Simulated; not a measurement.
# CsBr in 7 trial structures

CsBr was placed in 7 structures, borrowed from other compounds or built from prototypes, and relaxed with PBEsol and then r2SCAN+rVV10, symmetry kept. Energies are static, from a final single point; gaps are the least over its mesh and special points. Computed values alone, no measurements; non-magnetic cells, some hypothetical.

```json
{"start": "h-MgO type", "ends in": "P6_3/mmc", "volume (Å³/atom)": "58.75", "energy, r2SCAN+rVV10 (meV/atom)": "130", "gap, r2SCAN+rVV10 (eV)": "4.51", "shaken (PBEsol)": "returns (8 atoms)"}
{"start": "CsCl type", "ends in": "Pm-3m", "volume (Å³/atom)": "38.66", "energy, r2SCAN+rVV10 (meV/atom)": "0", "gap, r2SCAN+rVV10 (eV)": "5.29", "shaken (PBEsol)": "returns (8 atoms)"}
{"start": "wurtzite", "ends in": "P6_3/mmc", "volume (Å³/atom)": "58.76", "energy, r2SCAN+rVV10 (meV/atom)": "130", "gap, r2SCAN+rVV10 (eV)": "4.51", "shaken (PBEsol)": "returns (8 atoms)"}
{"start": "BN type (No. 160)", "ends in": "F-43m", "volume (Å³/atom)": "65.90", "energy, r2SCAN+rVV10 (meV/atom)": "214", "gap, r2SCAN+rVV10 (eV)": "4.42", "shaken (PBEsol)": "returns (8 atoms)"}
{"start": "zincblende", "ends in": "F-43m", "volume (Å³/atom)": "65.90", "energy, r2SCAN+rVV10 (meV/atom)": "214", "gap, r2SCAN+rVV10 (eV)": "4.42", "shaken (PBEsol)": "returns (8 atoms)"}
{"start": "NiAs type", "ends in": "P6_3/mmc", "volume (Å³/atom)": "46.91", "energy, r2SCAN+rVV10 (meV/atom)": "62", "gap, r2SCAN+rVV10 (eV)": "4.83", "shaken (PBEsol)": "returns (8 atoms)"}
{"start": "rocksalt", "ends in": "Fm-3m", "volume (Å³/atom)": "47.09", "energy, r2SCAN+rVV10 (meV/atom)": "42", "gap, r2SCAN+rVV10 (eV)": "4.87", "shaken (PBEsol)": "returns (8 atoms)"}
```
Energies count from the lowest cell; the last column tells what a randomly displaced small cell does when relaxed without symmetry, which tests only the distortions that fit it.

Of the symmetric cells the lowest is the one started from CsCl type, which ends in Pm-3m (No. 221), 42 meV an atom below the next (rocksalt). Other structures, not tried here, could lie lower.

The start from wurtzite relaxes into the same structure as h-MgO type. The start from BN type (No. 160) relaxes into the same structure as zincblende.

The cells in order of energy (the first three):
- CsCl type: Pm-3m, 38.66 Å³ an atom. Around Cs lie 8 Br at 3.69 Å; around Br lie 8 Cs at 3.69 Å.
- rocksalt: Fm-3m, 47.09 Å³ an atom. Cs is surrounded by 6 Br at 3.61 Å; Br is surrounded by 6 Cs at 3.61 Å.
- NiAs type: P6_3/mmc, 46.91 Å³ an atom. Cs has 6 Br at 3.61 Å; Br has 6 Cs at 3.61 Å.

The lowest symmetric cell:
```yaml
crystal:
  lattice:
    - [4.26037, 0.00000, 0.00000]
    - [0.00000, 4.26037, 0.00000]
    - [0.00000, 0.00000, 4.26037]
  atoms:
    - { symbol: Cs, position: [0.00000, 0.00000, 0.00000] }
    - { symbol: Br, position: [0.50000, 0.50000, 0.50000] }
```

Spin-orbit coupling is left out.

Wall times: r2SCAN+rVV10 single point (7 runs, 2 to 4 atoms), 3.9 to 62 s each; r2SCAN+rVV10 relaxation (7 runs, 2 to 4 atoms), 9.3 s to 3.4 min each; PBEsol relaxation (14 runs, 2 to 8 atoms), 1.5 s to 7 min each. They ran on 2 threads of various AMD EPYC, Arm Neoverse and Intel Xeon processors. Launch command: `dft run input.yaml --threads 2 --pin off --max-ram 2211MiB --backend cpu --events-out ev --progress --plain --runs-dir out`. This isn't a like-for-like benchmark. The hosts were shared, so the times are rough. The program was a development build.
